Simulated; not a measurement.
**SrCu2As2 (I4/mmm): magnetic orders compared**

Which of a few magnetic orders of SrCu2As2 (I4/mmm) is lowest at one geometry?

Computed with an electronic-structure code (DFT PBE, scalar-relativistic, plane waves, PAW, unless a step's input says otherwise).

## Step 1: The system as given

Symmetry: I4/mmm, No. 139, tetragonal system. Conventional cell: a = 4.201 Å, b = 4.201 Å, c = 11.012 Å, α = 90.00°, β = 90.00°, γ = 90.00°. Sr (site symmetry 4/mmm) is surrounded by 8 As at 3.29 Å and 8 Cu at 3.46 Å. Cu (site symmetry -4m2) has 4 As at 2.49 Å as nearest neighbours. As (site symmetry 4mm) has 4 Cu at 2.49 Å and 1 As at 2.85 Å and 4 Sr at 3.29 Å as nearest neighbours.

Structure file:

```
Sr Cu As
1.0
    -2.10065    2.10065    5.50623
     2.10065   -2.10065    5.50623
     2.10065    2.10065   -5.50623
Sr Cu As
1 2 2
Direct
  0.00000 0.00000 0.00000
  0.75000 0.25000 0.50000
  0.25000 0.75000 0.50000
  0.37080 0.37080 0.00000
  0.62920 0.62920 0.00000
```

An earlier run at PBE left this cell at 19.438 Å³/atom and 0.00 GPa (14×14×14 mesh).

## Step 2: Antiferromagnetic, in the cell as typed

File input.yaml:

```yaml
crystal:
  lattice:
    - [-2.1006450975, 2.1006450975, 5.5062284817]
    - [2.1006450975, -2.1006450975, 5.5062284817]
    - [2.1006450975, 2.1006450975, -5.5062284817]
  atoms:
    - { symbol: Sr, position: [0.0, 0.0, 0.0] }
    - { symbol: Cu, position: [0.75, 0.25, 0.5], spin: 1.0 }
    - { symbol: Cu, position: [0.25, 0.75, 0.5], spin: -1.0 }
    - { symbol: As, position: [0.3707971576, 0.3707971576, 0.0] }
    - { symbol: As, position: [0.6292028424, 0.6292028424, 0.0] }
basis:
  ecutwfc: 420
  ecutrho_ratio: 4
kpoints:
  mp_grid: { grid: [14, 14, 14] }
hamiltonian:
  xc: pbe
scf:
  occupations: { method: gaussian, width: 0.05 }
  lower_state_search: "off"
output:
  forces: true
  stress: true
  eigenvalues: true
  populations: true
magnetization:
  spin_polarized: true
```

Started as:

```
> dft run input.yaml --threads 4 --pin off --max-ram 10240MiB --backend cpu --events-out ev --progress --plain --runs-dir out
```

Output (excerpt; [...] marks lines left out):

```text
Warning: RAYON_NUM_THREADS=4 ignored (pool sized by the plan → 4); use --threads N
[...]
Pseudopotentials: kind: paw
Pseudopotential: Sr, paw, valence charge 10, recommended cutoff 420 eV (normal), Sr.paw
Pseudopotential: Cu, paw, valence charge 19, recommended cutoff 420 eV (normal), Cu.paw
Pseudopotential: As, paw, valence charge 15, recommended cutoff 420 eV (normal), As.paw
Functional definition: PBE
[...]
Crystal: 5 atoms, lattice volume = 97.190 Å³
Basis set: ecut = 420 eV, 1895 PW (Γ), FFT grids on a1+a3, a2+a3, a3, exchange–correlation on 60×60×90 points (8 copies of the dense FFT grid, shifted against one another)
Bands: 48, of which v1, the nominal top of the filled ones, is band 39 counted from 1 (38 counted from 0)
Symmetry: 8 space group operations
Space group: I-4m2 (ITA 119), of the structure as read, at distance tolerance 4.6e-5 Å
Magnetic group: BNS 139.538 (UNI 1198), of the structure as read, at distance tolerance 4.6e-5 Å
k-points: 244 of 2744 (time reversal used)
[...]
Starting moments: Σ|m| = 2 μB on 2 of 5 sites
Starting magnetic order: antiferromagnet; an inversion exchanges its spin sublattices: spin-degenerate at every k-point
[...]
SCF iter   1: F=—  HF=-26522.198061 eV  |F-HF|=—  |Δ(HF+E_count)|=         —  Δρ=2.46e-1 (↑2.46e-1 ↓2.46e-1)  dr2=2.22e2  dr2_m=7.08e-3  M=0.000 μB ∫|m|=2.017 μB  β_m=1.00  ethr=3.10e-3  ⟨swp⟩=8.2  Hψ=106661  notcnv=0  defer=21
[...]
spin=Collinear: Kerker preconditioning applied to the charge; magnetization (m = ρ↑ − ρ↓) channel mixes plain (no charge-response kernel on spin).
[...]
WARN: the starting moments were not kept: the SCF closed with an absolute magnetisation of 2.5e-6 μB, where they sum to 2 μB in size (2 sites). That is at most 0.1 of that sum. Measured as dr2_m measures the in/out step, that magnetisation stands 5.2e-13 eV from none, at or under the [...]
SCF converged after 19 iterations
Magnetization: -0.0000 μB (39.0000 up, 39.0000 down)
Absolute magnetization: 0.0000 μB (∫|ρ↑−ρ↓|, with the PAW one-centre terms)
Spin contamination: 0.0000 ħ² per cell (⟨S²⟩ above its minimum at these occupations)
Per-site moments (μB) at R_I (Å): [(7.197559016050136e-10, 1.3587411522198873), (1.9328076431791328e-8, 1.0256526457396125), (-1.834734266629742e-8, 1.0256526457396125), (-2.88515795584495e-9, 1.0256526457396127), (-2.8851578017833813e-9, 1.0256526457396125)]
Free energy (F): -26509.414338 eV
[...]
E sigma→0 (E₀):  -26509.412896 eV
Entropy (-TS):   -0.002883 eV (-0.577 meV/atom)
Fermi energy:    11.940730 eV
[...]
--- Forces (eV/Å), atoms counted from 1 ---
  atom   1  Sr     0.00000000     0.00000000     0.00000000
  atom   2  Cu    -0.00000000     0.00000000    -0.00000000
  atom   3  Cu     0.00000000    -0.00000000     0.00000000
  atom   4  As    -0.00000000    -0.00000000    -0.00051635
  atom   5  As     0.00000000     0.00000000     0.00051635
[...]
--- Stress (GPa, compression-positive) ---
       -0.000380       0.000000       0.000000
        0.000000      -0.000380      -0.000000
        0.000000      -0.000000       0.007334
  P = ⅓ Tr σ = 0.0022 GPa (0.022 kbar)
--- Band table (eV; the first three rows and the last of 488) ---
[...]
--- Löwdin populations: 5 sites ---
  site symbol       q [e]    m [muB]
     0     Sr      8.3943     0.0000
     1     Cu     18.4497     0.0000
     2     Cu     18.4497    -0.0000
     3     As     16.0052    -0.0000
     4     As     16.0052    -0.0000
  spilling = 0.008923 (of n_electrons = 78.000000)
```

Run time: 1.9 min. Hardware: 4 threads of Arm Neoverse V2, shared host; peak memory 1.6 GiB.

This gives: volume 19.438 Å³/atom, pressure 0.00 GPa, a metal on this mesh, no moment left.

In this order, neighbours among magnetic atoms: 0 of 4 parallel, 4 of 4 parallel (shell by shell, nearest first).

## Step 3: Ferromagnetic, larger cell

File input.yaml:

```yaml
crystal:
  lattice:
    - [4.2012901951, 0.0, 0.0]
    - [0.0, 4.2012901951, 0.0]
    - [0.0, 0.0, 11.0124569635]
  atoms:
    - { symbol: Sr, position: [0.0, 0.0, 0.0] }
    - { symbol: Cu, position: [0.0, 0.5, 0.25], spin: 1.0 }
    - { symbol: Cu, position: [0.5, 0.0, 0.25], spin: 1.0 }
    - { symbol: As, position: [0.0, 0.0, 0.3707971576] }
    - { symbol: As, position: [0.0, 0.0, 0.6292028424] }
    - { symbol: Sr, position: [0.5, 0.5, 0.5] }
    - { symbol: Cu, position: [0.5, 1.0, 0.75], spin: 1.0 }
    - { symbol: Cu, position: [1.0, 0.5, 0.75], spin: 1.0 }
    - { symbol: As, position: [0.5, 0.5, 0.8707971576] }
    - { symbol: As, position: [0.5, 0.5, 1.1292028424] }
basis:
  ecutwfc: 420
  ecutrho_ratio: 4
kpoints:
  mp_grid: { grid: [8, 8, 4] }
hamiltonian:
  xc: pbe
scf:
  occupations: { method: gaussian, width: 0.05 }
  lower_state_search: "off"
output:
  forces: true
  stress: true
  eigenvalues: true
  populations: true
magnetization:
  spin_polarized: true
```

Started as:

```
> dft run input.yaml --threads 4 --pin off --max-ram 10240MiB --backend cpu --events-out ev --progress --plain --runs-dir out
```

Output (excerpt; [...] marks lines left out):

```text
Warning: RAYON_NUM_THREADS=4 ignored (pool sized by the plan → 4); use --threads N
[...]
[... 5 set-up lines as earlier in the session ...]
[...]
Crystal: 10 atoms, lattice volume = 194.379 Å³
Basis set: ecut = 420 eV, 3737 PW (Γ), exchange–correlation on 60×60×150 points (8 copies of the dense FFT grid, shifted against one another)
Bands: 96, of which v1, the nominal top of the filled ones, is band 78 counted from 1 (77 counted from 0)
Symmetry: 32 space group operations
Space group: I4/mmm (ITA 139), of the structure as read, at distance tolerance 5.8e-5 Å
Magnetic group: BNS 139.531 (UNI 1191), of the structure as read, at distance tolerance 5.8e-5 Å
k-points: 45 of 256
[...]
Starting moments: Σ|m| = 4 μB on 4 of 10 sites
[...]
WARN: the starting moments were not kept: the SCF closed with an absolute magnetisation of 2.1e-5 μB, where they sum to 4 μB in size (4 sites). That is at most 0.1 of that sum. Measured as dr2_m measures the in/out step, that magnetisation stands 2.8e-11 eV from none, at or under the [...]
  atom   1  Sr     0.00000000     0.00000000     0.00000000
  atom   2  Cu     0.00000000     0.00000000    -0.00000000
  atom   3  Cu     0.00000000     0.00000000     0.00000000
  atom   4  As     0.00000000     0.00000000     0.04362011
  atom   5  As    -0.00000000     0.00000000    -0.04362011
  atom   6  Sr     0.00000000     0.00000000     0.00000000
  atom   7  Cu     0.00000000     0.00000000    -0.00000000
  atom   8  Cu     0.00000000     0.00000000    -0.00000000
[...]
--- Stress (GPa, compression-positive) ---
       -0.053438       0.000000       0.000000
        0.000000      -0.053438       0.000000
        0.000000       0.000000       0.274346
  P = ⅓ Tr σ = 0.0558 GPa (0.558 kbar)
--- Band table (eV; the first three rows and the last of 90) ---
[...]
--- Löwdin populations: 10 sites ---
  site symbol       q [e]    m [muB]
     0     Sr      8.3945    -0.0000
     1     Cu     18.4524     0.0000
     2     Cu     18.4524     0.0000
     3     As     16.0028     0.0000
     4     As     16.0028     0.0000
     5     Sr      8.3945    -0.0000
     6     Cu     18.4524     0.0000
     7     Cu     18.4524     0.0000
     8     As     16.0028     0.0000
     9     As     16.0028     0.0000
  spilling = 0.008913 (of n_electrons = 156.000000)
```

Wall time 42 s (4 threads of Arm Neoverse V2, shared host); peak memory 1.4 GiB.

Result: volume 19.438 Å³/atom, pressure 0.06 GPa, no gap, no moment left.

## Step 4: Antiferromagnetic, propagation vector (1, 1, 1)

Changes to input.yaml since step 3:

```diff
@@ -8,3 +8,3 @@
     - { symbol: Cu, position: [0.0, 0.5, 0.25], spin: 1.0 }
-    - { symbol: Cu, position: [0.5, 0.0, 0.25], spin: 1.0 }
+    - { symbol: Cu, position: [0.5, 0.0, 0.25], spin: -1.0 }
     - { symbol: As, position: [0.0, 0.0, 0.3707971576] }
@@ -12,3 +12,3 @@
     - { symbol: Sr, position: [0.5, 0.5, 0.5] }
-    - { symbol: Cu, position: [0.5, 1.0, 0.75], spin: 1.0 }
+    - { symbol: Cu, position: [0.5, 1.0, 0.75], spin: -1.0 }
     - { symbol: Cu, position: [1.0, 0.5, 0.75], spin: 1.0 }
```

Started as:

```
> dft run input.yaml --threads 4 --pin off --max-ram 10240MiB --backend cpu --events-out ev --progress --plain --runs-dir out
```

Output (excerpt; [...] marks lines left out):

```text
Warning: RAYON_NUM_THREADS=4 ignored (pool sized by the plan → 4); use --threads N
[...]
[... 5 set-up lines as earlier in the session ...]
[...]
Crystal: 10 atoms, lattice volume = 194.379 Å³
Basis set: ecut = 420 eV, 3737 PW (Γ), exchange–correlation on 60×60×150 points (8 copies of the dense FFT grid, shifted against one another)
Bands: 96, of which v1, the nominal top of the filled ones, is band 78 counted from 1 (77 counted from 0)
Symmetry: 16 space group operations
Space group: P42/mmc (ITA 131), of the structure as read, at distance tolerance 5.8e-5 Å
Magnetic group: BNS 131.446 (UNI 1106), of the structure as read, at distance tolerance 5.8e-5 Å
k-points: 45 of 256
[...]
Starting moments: Σ|m| = 4 μB on 4 of 10 sites
[...]
WARN: the starting moments were not kept: the SCF closed with an absolute magnetisation of 1.0e-5 μB, where they sum to 4 μB in size (4 sites). That is at most 0.1 of that sum. Measured as dr2_m measures the in/out step, that magnetisation stands 5.9e-12 eV from none, at or under the [...]
  atom   1  Sr     0.00000000     0.00000000     0.00000000
  atom   2  Cu     0.00000000     0.00000000    -0.00000000
  atom   3  Cu     0.00000000     0.00000000     0.00000000
  atom   4  As     0.00000000     0.00000000     0.04362042
  atom   5  As     0.00000000     0.00000000    -0.04362042
  atom   6  Sr     0.00000000    -0.00000000     0.00000000
  atom   7  Cu     0.00000000     0.00000000     0.00000000
  atom   8  Cu     0.00000000     0.00000000     0.00000000
[...]
--- Stress (GPa, compression-positive) ---
       -0.053418       0.000000       0.000000
        0.000000      -0.053418       0.000000
        0.000000       0.000000       0.274335
  P = ⅓ Tr σ = 0.0558 GPa (0.558 kbar)
--- Band table (eV; the first three rows and the last of 90) ---
[...]
--- Löwdin populations: 10 sites ---
  site symbol       q [e]    m [muB]
     0     Sr      8.3945    -0.0000
     1     Cu     18.4524     0.0000
     2     Cu     18.4524    -0.0000
     3     As     16.0028     0.0000
     4     As     16.0028     0.0000
     5     Sr      8.3945    -0.0000
     6     Cu     18.4524    -0.0000
     7     Cu     18.4524     0.0000
     8     As     16.0028     0.0000
     9     As     16.0028     0.0000
  spilling = 0.008913 (of n_electrons = 156.000000)
```

Run time: 44 s. Hardware: 4 threads of Arm Neoverse V2, shared host; peak memory 1.4 GiB.

Result: volume 19.438 Å³/atom, pressure 0.06 GPa, a metal on this mesh, no moment left.

In this order, neighbours among magnetic atoms: 0 of 4 parallel, 4 of 4 parallel (shell by shell, nearest first).

## Step 5: Antiferromagnetic, propagation vector (1, 1, 1)

Changes to input.yaml since step 4:

```diff
@@ -8,3 +8,3 @@
     - { symbol: Cu, position: [0.0, 0.5, 0.25], spin: 1.0 }
-    - { symbol: Cu, position: [0.5, 0.0, 0.25], spin: -1.0 }
+    - { symbol: Cu, position: [0.5, 0.0, 0.25], spin: 1.0 }
     - { symbol: As, position: [0.0, 0.0, 0.3707971576] }
@@ -13,3 +13,3 @@
     - { symbol: Cu, position: [0.5, 1.0, 0.75], spin: -1.0 }
-    - { symbol: Cu, position: [1.0, 0.5, 0.75], spin: 1.0 }
+    - { symbol: Cu, position: [1.0, 0.5, 0.75], spin: -1.0 }
     - { symbol: As, position: [0.5, 0.5, 0.8707971576] }
```

Started as:

```
> dft run input.yaml --threads 4 --pin off --max-ram 10240MiB --backend cpu --events-out ev --progress --plain --runs-dir out
```

Output (excerpt; [...] marks lines left out):

```text
Warning: RAYON_NUM_THREADS=4 ignored (pool sized by the plan → 4); use --threads N
[...]
[... 5 set-up lines as earlier in the session ...]
[...]
Crystal: 10 atoms, lattice volume = 194.379 Å³
Basis set: ecut = 420 eV, 3737 PW (Γ), exchange–correlation on 60×60×150 points (8 copies of the dense FFT grid, shifted against one another)
Bands: 96, of which v1, the nominal top of the filled ones, is band 78 counted from 1 (77 counted from 0)
[... 1 set-up line as earlier in the session ...]
Space group: P4/nmm (ITA 129), of the structure as read, at distance tolerance 5.8e-5 Å
Magnetic group: BNS 129.422 (UNI 1082), of the structure as read, at distance tolerance 5.8e-5 Å
k-points: 45 of 256
[...]
Starting moments: Σ|m| = 4 μB on 4 of 10 sites
[...]
WARN: the starting moments were not kept: the SCF closed with an absolute magnetisation of 1.7e-5 μB, where they sum to 4 μB in size (4 sites). That is at most 0.1 of that sum. Measured as dr2_m measures the in/out step, that magnetisation stands 1.4e-11 eV from none, at or under the [...]
  atom   1  Sr     0.00000000     0.00000000    -0.00001878
  atom   2  Cu     0.00000000     0.00000000    -0.00000000
  atom   3  Cu     0.00000000     0.00000000     0.00000000
  atom   4  As    -0.00000000     0.00000000     0.04360637
  atom   5  As     0.00000000     0.00000000    -0.04362451
  atom   6  Sr     0.00000000     0.00000000     0.00001878
  atom   7  Cu     0.00000000     0.00000000    -0.00000000
  atom   8  Cu     0.00000000     0.00000000     0.00000000
[...]
--- Stress (GPa, compression-positive) ---
       -0.053480       0.000000       0.000000
        0.000000      -0.053480       0.000000
        0.000000       0.000000       0.274331
  P = ⅓ Tr σ = 0.0558 GPa (0.558 kbar)
--- Band table (eV; the first three rows and the last of 90) ---
[...]
--- Löwdin populations: 10 sites ---
  site symbol       q [e]    m [muB]
     0     Sr      8.3945     0.0000
     1     Cu     18.4524    -0.0000
     2     Cu     18.4524    -0.0000
     3     As     16.0028    -0.0000
     4     As     16.0028     0.0000
     5     Sr      8.3945     0.0000
     6     Cu     18.4524     0.0000
     7     Cu     18.4524     0.0000
     8     As     16.0028     0.0000
     9     As     16.0028    -0.0000
  spilling = 0.008913 (of n_electrons = 156.000000)
```

It took 46 s on 4 threads of Arm Neoverse V2, shared host; peak memory 1.4 GiB.

This gives: volume 19.438 Å³/atom, pressure 0.06 GPa, a metal on this mesh, no moment left.

In this order, neighbours among magnetic atoms: 4 of 4 parallel, 4 of 4 parallel (shell by shell, nearest first).

## Step 6: Ferromagnetic, larger cell

File input.yaml:

```yaml
crystal:
  lattice:
    - [-2.1006450975, 2.1006450975, -5.5062284817]
    - [-2.1006450975, 2.1006450975, 5.5062284817]
    - [4.2012901951, 4.2012901951, 0.0]
  atoms:
    - { symbol: Sr, position: [0.0, 0.0, 0.0] }
    - { symbol: Cu, position: [0.0, 0.5, 0.25], spin: 1.0 }
    - { symbol: Cu, position: [-0.5, 0.0, 0.25], spin: 1.0 }
    - { symbol: As, position: [-0.3707971576, 0.3707971576, 0.0] }
    - { symbol: As, position: [-0.6292028424, 0.6292028424, 0.0] }
    - { symbol: Sr, position: [0.5, 0.5, 0.5] }
    - { symbol: Cu, position: [0.5, 1.0, 0.75], spin: 1.0 }
    - { symbol: Cu, position: [0.0, 0.5, 0.75], spin: 1.0 }
    - { symbol: As, position: [0.1292028424, 0.8707971576, 0.5] }
    - { symbol: As, position: [-0.1292028424, 1.1292028424, 0.5] }
basis:
  ecutwfc: 420
  ecutrho_ratio: 4
kpoints:
  mp_grid: { grid: [6, 6, 6] }
hamiltonian:
  xc: pbe
scf:
  occupations: { method: gaussian, width: 0.05 }
  lower_state_search: "off"
output:
  forces: true
  stress: true
  eigenvalues: true
  populations: true
magnetization:
  spin_polarized: true
```

Started as:

```
> dft run input.yaml --threads 4 --pin off --max-ram 10240MiB --backend cpu --events-out ev --progress --plain --runs-dir out
```

Output (excerpt; [...] marks lines left out):

```text
Warning: RAYON_NUM_THREADS=4 ignored (pool sized by the plan → 4); use --threads N
[...]
[... 5 set-up lines as earlier in the session ...]
[...]
Crystal: 10 atoms, lattice volume = 194.379 Å³
Basis set: ecut = 420 eV, 3789 PW (Γ), exchange–correlation on 90×90×80 points (8 copies of the dense FFT grid, shifted against one another)
Bands: 96, of which v1, the nominal top of the filled ones, is band 78 counted from 1 (77 counted from 0)
[... 2 set-up lines as earlier in the session ...]
Magnetic group: BNS 139.531 (UNI 1191), of the structure as read, at distance tolerance 5.8e-5 Å
k-points: 52 of 216
[...]
Starting moments: Σ|m| = 4 μB on 4 of 10 sites
[...]
WARN: the starting moments were not kept: the SCF closed with an absolute magnetisation of 2.2e-5 μB, where they sum to 4 μB in size (4 sites). That is at most 0.1 of that sum. Measured as dr2_m measures the in/out step, that magnetisation stands 4.0e-11 eV from none, at or under the [...]
  atom   1  Sr     0.00000000     0.00000000     0.00000000
  atom   2  Cu    -0.00000000    -0.00000000     0.00000000
  atom   3  Cu     0.00000000     0.00000000     0.00000000
  atom   4  As     0.00000000     0.00000000    -0.01008173
  atom   5  As    -0.00000000    -0.00000000     0.01008173
  atom   6  Sr    -0.00000000    -0.00000000     0.00000000
  atom   7  Cu    -0.00000000    -0.00000000     0.00000000
  atom   8  Cu     0.00000000     0.00000000     0.00000000
[...]
--- Stress (GPa, compression-positive) ---
       -0.038901       0.003467       0.000000
        0.003467      -0.038901       0.000000
       -0.000000      -0.000000       0.032966
  P = ⅓ Tr σ = -0.0149 GPa (-0.149 kbar)
--- Band table (eV; the first three rows and the last of 104) ---
[...]
--- Löwdin populations: 10 sites ---
  site symbol       q [e]    m [muB]
     0     Sr      8.3943    -0.0000
     1     Cu     18.4492    -0.0000
     2     Cu     18.4492    -0.0000
     3     As     16.0054     0.0000
     4     As     16.0054     0.0000
     5     Sr      8.3943    -0.0000
     6     Cu     18.4492    -0.0000
     7     Cu     18.4492    -0.0000
     8     As     16.0054     0.0000
     9     As     16.0054     0.0000
  spilling = 0.008931 (of n_electrons = 156.000000)
```

It took 53 s on 4 threads of Arm Neoverse V2, shared host; peak memory 1.6 GiB.

This gives: volume 19.438 Å³/atom, pressure -0.01 GPa, a metal on this mesh, no moment left.

(Part 1 of 2 ends here.)
